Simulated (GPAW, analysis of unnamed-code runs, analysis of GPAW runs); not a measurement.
# Cr on the Ga site in GaP: charge-transition level, PBEsol (GPAW), part 3 of 6

Aim: the charge-transition level of the Cr on the Ga site in GaP, to be set beside the measurement. Set-up: PBEsol, plane waves 500 eV, 32-site cell, PBEsol lattice, k: the single point 1/4 1/4 1/4 then 2x2x2 shifted, dielectric constants 9.1 and 11.1 (handbook). The model is a cell of 32 host atoms with 1 Ga taken out and 1 Cr put in. The level is the Fermi energy at which two charge states have equal formation energy, after a correction for the images of the charge. A local or semilocal functional is the cheapest first rung.

GPAW 26.7.0; PBEsol, plane waves 500 eV, 32-site cell, PBEsol lattice, k: the single point 1/4 1/4 1/4 then 2x2x2 shifted, dielectric constants 9.1 and 11.1 (handbook).

So far: Starting point; Relaxation, charge +1; Single point, charge +1.

## (4) Relaxation, charge 0

Level of this step: GPAW plane-wave PAW DFT, PBEsol; relaxation of all atoms of a defect supercell (GPAW).

The input, run.py:

```python
import numpy as np
from ase.io import read, write
from ase.parallel import parprint, world
from gpaw import GPAW, PW
from gpaw import setup_paths
from ase.optimize import BFGS

setup_paths.insert(0, '.')
atoms = read('POSCAR')
magmoms = np.zeros(len(atoms))
magmoms[[6]] = 3 / 1
atoms.set_initial_magnetic_moments(magmoms)
calc = GPAW(mode=PW(500),
            xc='PBEsol',
            kpts=[[0.25, 0.25, 0.25]],
            occupations={'name': 'fermi-dirac', 'width': 0.01, 'fixmagmom': True},
            nbands=75,
            convergence={'density': 1e-05, 'forces': 0.001},
            maxiter=150,
            symmetry='off',
            txt='gpaw.txt')
atoms.calc = calc
opt = BFGS(atoms, trajectory='relax.traj', logfile='-')
done = opt.run(fmax=0.02, steps=80)
parprint('Converged:', done)
energy = atoms.get_potential_energy()
forces = atoms.get_forces()
parprint(f'Energy: {energy:.6f} eV, largest force {np.linalg.norm(forces, axis=1).max():.4f} eV/A')
calc.write('gs.gpw')
write('final.xyz', atoms)
parprint('Moments:', atoms.get_magnetic_moments().round(3))
for s in range(calc.get_number_of_spins()):
    parprint('Levels (eV), spin', s, calc.get_eigenvalues(kpt=0, spin=s)[-16:].round(3))
```

The input, POSCAR:

```
Ga Cr Ga P 
 1.0000000000000000
    -5.4810105820480155    5.4810105820480164   -5.4810105820480164
     5.4810105820480164    5.4810105820480164    5.4810105820480164
     5.4810105820480164   -5.4810105820480182   -5.4810105820480173
 Ga  Cr  Ga  P  
   6   1   9  16
Direct
 -0.0042520958956560  0.0009378446720697 -0.0038142689099134
 -0.0021723781377062  0.2541715213010817  0.7505205774461297
[... 3 atom lines left out ...]
  0.2558501459031435  0.2552159313724335  0.5031803908329608
  0.2540771936427594  0.4978906406511994  0.2518235379405976
  0.2526753113385893  0.7529576624487292  0.0064202430382977
  0.5017389475241842 -0.0016686347907905  0.5044952659930726
[... 1 atom line left out ...]
  0.4984552549823947  0.5033917785232755  0.0038921288620664
[... 2 atom lines left out ...]
  0.7544732495025496  0.2503626624057430  0.0049702306003868
[... 1 atom line left out ...]
  0.7486401581947785  0.7438821942742114  0.4979782759060307
[... 2 atom lines left out ...]
 -0.0056050569948060  0.4998653868693921  0.2474026143318283
[... 2 atom lines left out ...]
  0.2533314757739891  0.2471898886196644  0.2485822620288617
  0.2436658691920005  0.4970162602904565 -0.0040868122524678
[... 4 atom lines left out ...]
  0.5012121214605768  0.7554754021345762  0.4998450702853542
[... 3 atom lines left out ...]
  0.7532604993792119  0.7503085672334836  0.2468193984480606
```

Launch:

```
> gpaw-setup -f PBEsol Cr Ga P
> OMP_NUM_THREADS=1 mpirun -n 4 gpaw python run.py > stdout
```

Output:

```text
__  _  _
 | _ |_)|_||  |
 |__||  | ||/\| - 26.7.0

Input parameters:
  mode=PW(ecut=500.0),
  convergence={'density': 1e-05, 'forces': 0.001},
  kpts=KPoints(kpts=array([[0.25, 0.25, 0.25]])),
  maxiter=150,
  nbands=75,
  occupations=Occupations(name='fermi-dirac', width=0.01, fixmagmom=True),
  symmetry=Symmetry(point_group=False, time_reversal=False),
  xc=XC(name='PBEsol')

Diagonalizing LCAO Hamiltonian
Converting LCAO to pw mode

                                P
                              Ga

                                   Ga
                       Ga P
                           P   P
                            Cr
                   P            P
                Ga  Ga        Ga Ga   P
                     Ga P          Ga
            P             P  P
                           Ga
                 P             P
               Ga     P     Ga  Ga
                    Ga
                        P  P
                         Ga

Atoms  # Å, Bohr magnetons
|    | symbol |         x |         y |         z |    initial magnetic moments |
|----|--------|-----------|-----------|-----------|-----------------------------|
|  0 |     Ga |  0.007540 |  0.002741 |  0.049352 | ( 0.0000,  0.0000,  0.0000) |
|  1 |     Ga |  5.518635 | -2.732401 | -2.708588 | ( 0.0000,  0.0000,  0.0000) |
|  2 |     Ga |  5.522667 | -0.016093 | -0.022489 | ( 0.0000,  0.0000,  0.0000) |
|  3 |     Ga |  5.484135 |  2.718899 |  2.785487 | ( 0.0000,  0.0000,  0.0000) |
|  4 |     Ga |  2.768097 | -2.766611 | -5.448495 | ( 0.0000,  0.0000,  0.0000) |
|  5 |     Ga |  2.754461 |  0.043222 | -2.761413 | ( 0.0000,  0.0000,  0.0000) |
|  6 |     Cr |  2.716592 |  2.741296 | -0.043903 | ( 0.0000,  0.0000,  3.0000) |
|  7 |     Ga |  2.777242 |  5.476696 |  2.706863 | ( 0.0000,  0.0000,  0.0000) |
|  8 |     Ga |  0.005962 | -0.024253 | -5.524326 | ( 0.0000,  0.0000,  0.0000) |
|  9 |     Ga | -0.047984 |  2.726457 | -2.740935 | ( 0.0000,  0.0000,  0.0000) |
| 10 |     Ga |  0.048390 |  5.469801 |  0.005724 | ( 0.0000,  0.0000,  0.0000) |
| 11 |     Ga |  5.498986 |  2.711610 | -2.777138 | ( 0.0000,  0.0000,  0.0000) |
| 12 |     Ga | -2.760858 |  2.785855 | -5.475609 | ( 0.0000,  0.0000,  0.0000) |
| 13 |     Ga | -2.735794 |  5.480274 | -2.790277 | ( 0.0000,  0.0000,  0.0000) |
| 14 |     Ga |  2.718936 |  2.774537 | -5.451403 | ( 0.0000,  0.0000,  0.0000) |
| 15 |     Ga |  2.703346 |  5.451107 | -2.755503 | ( 0.0000,  0.0000,  0.0000) |
| 16 |      P |  4.086159 | -4.120962 | -4.153075 | ( 0.0000,  0.0000,  0.0000) |
| 17 |      P |  4.104493 | -1.414112 | -1.393428 | ( 0.0000,  0.0000,  0.0000) |
| 18 |      P |  4.126505 |  1.353030 |  1.414473 | ( 0.0000,  0.0000,  0.0000) |
| 19 |      P |  4.060891 |  4.109103 |  4.107516 | ( 0.0000,  0.0000,  0.0000) |
| 20 |      P |  1.335337 | -1.405973 | -4.108521 | ( 0.0000,  0.0000,  0.0000) |
| 21 |      P |  1.328820 |  1.380881 | -1.396144 | ( 0.0000,  0.0000,  0.0000) |
| 22 |      P |  1.366216 |  4.082086 |  1.411016 | ( 0.0000,  0.0000,  0.0000) |
| 23 |      P |  6.861592 |  1.351592 | -1.325030 | ( 0.0000,  0.0000,  0.0000) |
| 24 |      P | -1.370100 |  1.355885 | -4.062867 | ( 0.0000,  0.0000,  0.0000) |
| 25 |      P | -1.392024 |  4.150803 | -1.349699 | ( 0.0000,  0.0000,  0.0000) |
| 26 |      P |  4.123969 |  1.386673 | -4.156099 | ( 0.0000,  0.0000,  0.0000) |
| 27 |      P |  4.133276 |  4.148261 | -1.346036 | ( 0.0000,  0.0000,  0.0000) |
| 28 |      P | -4.135755 |  4.108348 | -4.153994 | ( 0.0000,  0.0000,  0.0000) |
| 29 |      P |  1.326662 |  1.380183 | -6.873652 | ( 0.0000,  0.0000,  0.0000) |
| 30 |      P |  1.392589 |  4.098235 | -4.153703 | ( 0.0000,  0.0000,  0.0000) |
| 31 |      P |  1.336640 |  6.888258 | -1.368999 | ( 0.0000,  0.0000,  0.0000) |

Unit cell  # Å
| periodic |         x |         y |         z |  lengths |     angles |
|----------|-----------|-----------|-----------|----------|------------|
|      yes | -5.481011 |  5.481011 | -5.481011 | 9.493389 | 109.471221 |
|      yes |  5.481011 |  5.481011 |  5.481011 | 9.493389 | 109.471221 |
|      yes |  5.481011 | -5.481011 | -5.481011 | 9.493389 | 109.471221 |

Number of symmetries: 1
Symmetry operations  # r_c * U_cc + t_c -> r_c
|   | kind |            matrix            |
|---|------|------------------------------|
| 0 |  E   |  1, 0, 0,  0, 1, 0,  0, 0, 1 |

BZ-sampling:
  Number of BZ points: 1
  Number of IBZ points: 1

K-points  # in reciprocal-cell coordinates
|   |                                coordinates |     weight |
|---|--------------------------------------------|------------|
| 0 | (  0.25000000,   0.25000000,   0.25000000) | 1.00000000 |

Plane wave coefficients: 16776
Cutoff: 500.0 eV

Spin-components: 2 (collinear spins)
Bands:           75
Projectors:      161
Spin-degeneracy: 1
Datatype:        complex128

Density:
  Valence electrons: 131.0
  Components: 2
  Grid points: [49 49 49]
  Charge: 0.0  # |e|

Potential:
  Grid points: [49 49 49]

species:
  Ga:
    name:    Gallium
    Z:       31.0
    valence: 3
    core:    28
    charge:  0.0  # [|e|]
    compensation charges:
      type: gauss
      rc: 0.37  # [Å]
      lmax: 2
    cutoffs:
      filter: 2.06  # [Å]
      core: 4.17  # [Å]
    projectors
    | kind |    occ | energy [eV] | rcut [Å] |
    |------|--------|-------------|----------|
    |   4s |  2.000 |      -8.959 |    1.164 |
    |   4p |  1.000 |      -2.572 |    1.164 |
    |    s |        |      18.252 |    1.164 |
    |    p |        |      24.640 |    1.164 |
    |    d |        |       0.000 |    1.164 |

    Using partial waves for Ga as LCAO basis

  Cr:
    name:    Chromium
    Z:       24.0
    valence: 6
    core:    18
    charge:  0.0  # [|e|]
    compensation charges:
      type: gauss
      rc: 0.35  # [Å]
      lmax: 2
    cutoffs:
      filter: 2.14  # [Å]
      core: 3.04  # [Å]
    projectors
    | kind |    occ | energy [eV] | rcut [Å] |
    |------|--------|-------------|----------|
    |   4s |  1.000 |      -4.015 |    1.164 |
    |   4p |  0.000 |      -0.955 |    1.217 |
    |   3d |  5.000 |      -2.928 |    1.111 |
    |    s |        |      23.196 |    1.164 |
    |    p |        |      26.257 |    1.217 |
    |    d |        |      24.283 |    1.111 |

    Using partial waves for Cr as LCAO basis

  P:
    name:    Phosphorus
    Z:       15.0
    valence: 5
    core:    10
    charge:  0.0  # [|e|]
    compensation charges:
      type: gauss
      rc: 0.30  # [Å]
      lmax: 2
    cutoffs:
      filter: 1.69  # [Å]
      core: 1.81  # [Å]
    projectors
[...]
|iter:   6| | -160.507618c| -6.06 | -3.91 |      |  +3.0000|
|iter:   7| | -160.507620c| -7.01 | -4.18 |      |  +3.0000|
|iter:   8| | -160.507621c| -7.59c| -4.49 |      |  +3.0000|
|iter:   9| | -160.507621c| -7.49c| -4.68 |      |  +3.0000|
|iter:  10| | -160.507621c| -7.89c| -5.08c|-1.84 |  +3.0000|
|iter:  11| | -160.507621c| -7.88c| -5.37c|-3.33c|  +3.0000|

Converged in 11 steps
Energy contributions relative to reference atoms: (reference = -969809.922901)

Energy contributions:
  Kinetic:         316.212311
  Coulomb:        -282.630361
  Zero:              0.267353
  External:          0.000000
  Xc:             -194.356921
  Entropy:          -0.000004
  Spinorbit:         0.000000
  ----------------------------
  Free energy:    -160.507623
  Extrapolated:   -160.507621

dipole moment: (-2.050532, 56.761240, 54.311432)  # |e|*Ang

Total magnetic moment: (0.000000, 0.000000, 3.000000)

Local magnetic moments
|        x |        y |         z |
|----------|----------|-----------|
[...]
Fermi levels: 5.465, 4.417
Eigenvalues  # (at kpt = [0.250, 0.250, 0.250])
| band index |      eig [eV] | occ [0-1] |      eig [eV] | occ [0-1] |
|------------|---------------|-----------|---------------|-----------|
[...]
|        ... |               |           |               |           |
[...]
|        ... |               |           |               |           |
[...]
Gap: 0.226 eV
Transition (v -> c):
  (s=0, k=0, n=66, [0.25, 0.25, 0.25]) -> (s=0, k=0, n=67, [0.25, 0.25, 0.25])
No difference between direct/indirect transitions

Forces  # eV/Ang
|        x |        y |        z |
|----------|----------|----------|
[...]
P
                              Ga

                                   Ga
                       GaP
                           P   P
                            Cr
                   P            P
                Ga  Ga  P     Ga Ga
                     Ga            Ga P
            P             P  P
                           Ga
                 P             P
               Ga     P     Ga  Ga
                    Ga
                        P  P
                         Ga

Atoms  # Å, Bohr magnetons
|    | symbol |         x |         y |         z |    initial magnetic moments |
|----|--------|-----------|-----------|-----------|-----------------------------|
[...]
|  6 |     Cr |  2.737926 |  2.726565 | -0.011935 | ( 0.0000,  0.0000,  2.4872) |
[...]
|  8 |     Ga |  0.033344 | -0.000172 | -5.485311 | ( 0.0000,  0.0000,  0.0092) |
|  9 |     Ga | -0.044533 |  2.736464 | -2.744479 | ( 0.0000,  0.0000,  0.0080) |
| 10 |     Ga | -0.033440 |  5.476010 |  0.000541 | ( 0.0000,  0.0000,  0.0087) |
| 11 |     Ga |  5.513648 |  2.741037 | -2.740896 | ( 0.0000,  0.0000,  0.0076) |
| 12 |     Ga | -2.743284 |  2.740727 | -5.484307 | ( 0.0000,  0.0000,  0.0008) |
| 13 |     Ga | -2.736571 |  5.536186 | -2.796501 | ( 0.0000,  0.0000,  0.0101) |
| 14 |     Ga |  2.737553 |  2.738189 | -5.481764 | ( 0.0000,  0.0000,  0.0008) |
| 15 |     Ga |  2.743341 |  5.426445 | -2.687239 | ( 0.0000,  0.0000,  0.0102) |
[...]
| 24 |      P | -1.379487 |  1.350486 | -4.134488 | ( 0.0000,  0.0000,  0.0038) |
| 25 |      P | -1.406020 |  4.133388 | -1.394610 | ( 0.0000,  0.0000, -0.0044) |
| 26 |      P |  4.106001 |  1.385666 | -4.096023 | ( 0.0000,  0.0000,  0.0025) |
| 27 |      P |  4.141427 |  4.043745 | -1.300340 | ( 0.0000,  0.0000, -0.0356) |
| 28 |      P | -4.110154 |  4.128836 | -4.131294 | ( 0.0000,  0.0000,  0.0023) |
| 29 |      P |  1.371633 |  1.388782 | -6.869925 | ( 0.0000,  0.0000,  0.0038) |
| 30 |      P |  1.370492 |  4.088999 | -4.092642 | ( 0.0000,  0.0000,  0.0023) |
| 31 |      P |  1.371852 |  6.833404 | -1.352077 | ( 0.0000,  0.0000,  0.0039) |

Unit cell  # Å
| periodic |         x |         y |         z |  lengths |     angles |
|----------|-----------|-----------|-----------|----------|------------|
|      yes | -5.481011 |  5.481011 | -5.481011 | 9.493389 | 109.471221 |
|      yes |  5.481011 |  5.481011 |  5.481011 | 9.493389 | 109.471221 |
|      yes |  5.481011 | -5.481011 | -5.481011 | 9.493389 | 109.471221 |

convergence criteria:
- Maximum integral of absolute [dens]ity change: 1e-05 electrons / valence electron
- Maximum change in the atomic [forces] across last 2 cycles: 0.001 eV/Ang OR
Maximum error relative to the maximum force is below inf
- Maximum [total energy] change in last 3 cyles: 0.0005 eV / valence electron
- Maximum integral of absolute [eigenst]ate change: 4e-08 eV^2 / valence electron
maximum number of iterations: 150

SCF iterations
|iter     | |      energy | eigst |  dens |force |  magmom |
|---------|-|-------------|-------|-------|------|---------|
|iter:   1| | -160.507808c| -4.56 |       |      |  +3.0000|
|iter:   2| | -160.507799c| -5.96 | -3.38 |      |  +3.0000|
|iter:   3| | -160.507755c| -5.78 | -3.43 |      |  +3.0000|
|iter:   4| | -160.507757c| -6.17 | -3.74 |      |  +3.0000|
|iter:   5| | -160.507760c| -6.04 | -4.04 |      |  +3.0000|
|iter:   6| | -160.507755c| -6.40 | -4.07 |      |  +3.0000|
|iter:   7| | -160.507756c| -7.36 | -4.31 |      |  +3.0000|
|iter:   8| | -160.507757c| -7.59c| -4.65 |      |  +3.0000|
|iter:   9| | -160.507757c| -7.65c| -4.91 |      |  +3.0000|
|iter:  10| | -160.507757c| -7.84c| -5.24c|-1.88 |  +3.0000|
|iter:  11| | -160.507757c| -8.17c| -5.49c|-3.70c|  +3.0000|

Converged in 11 steps
Energy contributions relative to reference atoms: (reference = -969809.922901)

Energy contributions:
  Kinetic:         316.218808
  Coulomb:        -282.636453
  Zero:              0.267347
  External:          0.000000
  Xc:             -194.357457
  Entropy:          -0.000004
  Spinorbit:         0.000000
  ----------------------------
  Free energy:    -160.507759
  Extrapolated:   -160.507757

dipole moment: (-2.078802, 56.779630, 54.339175)  # |e|*Ang

Total magnetic moment: (0.000000, 0.000000, 3.000000)

Local magnetic moments
|        x |        y |         z |
|----------|----------|-----------|
[...]
Fermi levels: 5.465, 4.417
Eigenvalues  # (at kpt = [0.250, 0.250, 0.250])
| band index |      eig [eV] | occ [0-1] |      eig [eV] | occ [0-1] |
|------------|---------------|-----------|---------------|-----------|
[...]
|        ... |               |           |               |           |
[...]
|         66 |         5.355 |     1.000 |         6.440 |     0.000 |
|         67 |         5.581 |     0.000 |         6.441 |     0.000 |
|         68 |         5.582 |     0.000 |         6.503 |     0.000 |
|         69 |         6.773 |     0.000 |         6.808 |     0.000 |
|         70 |         6.811 |     0.000 |         6.826 |     0.000 |
|         71 |         6.811 |     0.000 |         6.828 |     0.000 |
|         72 |         6.882 |     0.000 |         6.900 |     0.000 |
|        ... |               |           |               |           |
|         74 |         7.073 |     0.000 |         7.096 |     0.000 |

Gap: 0.226 eV
Transition (v -> c):
  (s=0, k=0, n=66, [0.25, 0.25, 0.25]) -> (s=0, k=0, n=67, [0.25, 0.25, 0.25])
No difference between direct/indirect transitions

Forces  # eV/Ang
|        x |        y |        z |
|----------|----------|----------|
[...]
|  0.00268 |  0.00248 |  0.00414 |  # P   24
| -0.00334 | -0.00030 | -0.00028 |  # P   25
| -0.00181 | -0.00093 |  0.00818 |  # P   26
|  0.01365 |  0.00017 | -0.00804 |  # P   27
| -0.00562 | -0.00721 | -0.00006 |  # P   28
| -0.00259 | -0.00238 | -0.00940 |  # P   29
|  0.00307 |  0.00777 | -0.00650 |  # P   30
| -0.00293 | -0.00729 | -0.00596 |  # P   31

# Writing to gs.gpw (mode='')
```

The steps of the relaxation (22 of 31):

```tsv
step	energy less that of the first step (eV)
0	0.0000
1	-0.2692
3	-0.6161
4	-0.6516
6	-0.6665
7	-0.6709
9	-0.6788
10	-0.6817
11	-0.6848
13	-0.6897
14	-0.6904
16	-0.6913
17	-0.6916
19	-0.6923
20	-0.6927
21	-0.6931
23	-0.6935
24	-0.6936
26	-0.6940
27	-0.6942
29	-0.6947
30	-0.6948
```

The atoms that moved most (Å):

```tsv
atom	dx	dy	dz	length
P19	0.019	0.086	-0.112	0.142
P23	-0.026	-0.048	-0.116	0.128
P28	0.008	-0.105	0.046	0.114
P22	-0.008	0.051	0.087	0.101
P21	0.062	0.055	0.019	0.085
Ga2	-0.075	-0.007	-0.036	0.083
Ga16	0.040	-0.025	0.068	0.083
Ga11	-0.082	0.006	-0.005	0.082
```

The relaxed structure:

```xyz
32
Lattice="-5.4810 5.4810 -5.4810 5.4810 5.4810 5.4810 5.4810 -5.4810 -5.4810" Properties=species:S:1:pos:R:3 pbc="T T T"
Ga   -0.0441   -0.0054   -0.0060
Ga    5.4441   -2.7397   -2.7444
Ga    5.5157   -0.0016    0.0005
Ga    5.5119    2.7363    2.7415
Ga    2.7378   -2.7427   -5.4833
Ga    2.7279    0.0522   -2.6914
Cr    2.7379    2.7266   -0.0119
Ga    2.7307    5.4220    2.6795
Ga    0.0333   -0.0002   -5.4853
Ga   -0.0445    2.7365   -2.7445
Ga   -0.0334    5.4760    0.0005
Ga    5.5136    2.7410   -2.7409
Ga   -2.7433    2.7407   -5.4843
Ga   -2.7366    5.5362   -2.7965
Ga    2.7376    2.7382   -5.4818
Ga    2.7433    5.4264   -2.6872
P     4.0759   -4.1356   -4.0891
P     4.1047   -1.3517   -1.3558
P     4.1451    1.4389    1.3025
P     4.1000    4.0885    4.0896
P     1.3971   -1.3512   -4.0899
P     1.3209    1.4322   -1.3090
P     1.3401    4.0342    1.2947
P     6.8836    1.3438   -1.3976
P    -1.3795    1.3505   -4.1345
P    -1.4060    4.1334   -1.3946
P     4.1060    1.3857   -4.0960
P     4.1414    4.0437   -1.3003
P    -4.1102    4.1288   -4.1313
P     1.3716    1.3888   -6.8699
P     1.3705    4.0890   -4.0926
P     1.3719    6.8334   -1.3521
```

Neighbours of Cr7 at the end:

```tsv
atom	distance (Å)
P28	2.316
P22	2.316
P19	2.316
P23	2.318
Ga6	3.786
Ga14	3.796
Ga16	3.801
Ga8	3.809
```

Numbers from this step:

```
total moment : 3.000 μB
```

First to last step the energy falls by 0.695 eV; the largest move, 0.14 Å, is that of P19. Judged within 0.08 Å, the space group went from P1 to I-42m.

(Continued in part 4 of 6.)

[Logs are printed without paths, hosts, clocks, repeated set-up lines and the standing remarks that a program may print on its own settings, such as how far it seeks lower states.]

[Hosts, paths, dates, database ids (printed as entryN), source tags and the programs' standing remarks are cut or masked in the printed files.]

[For some hosts the program warned that the k-mesh of the response run may be too coarse for force constants and the static dielectric constant; such warnings are not shown here.]
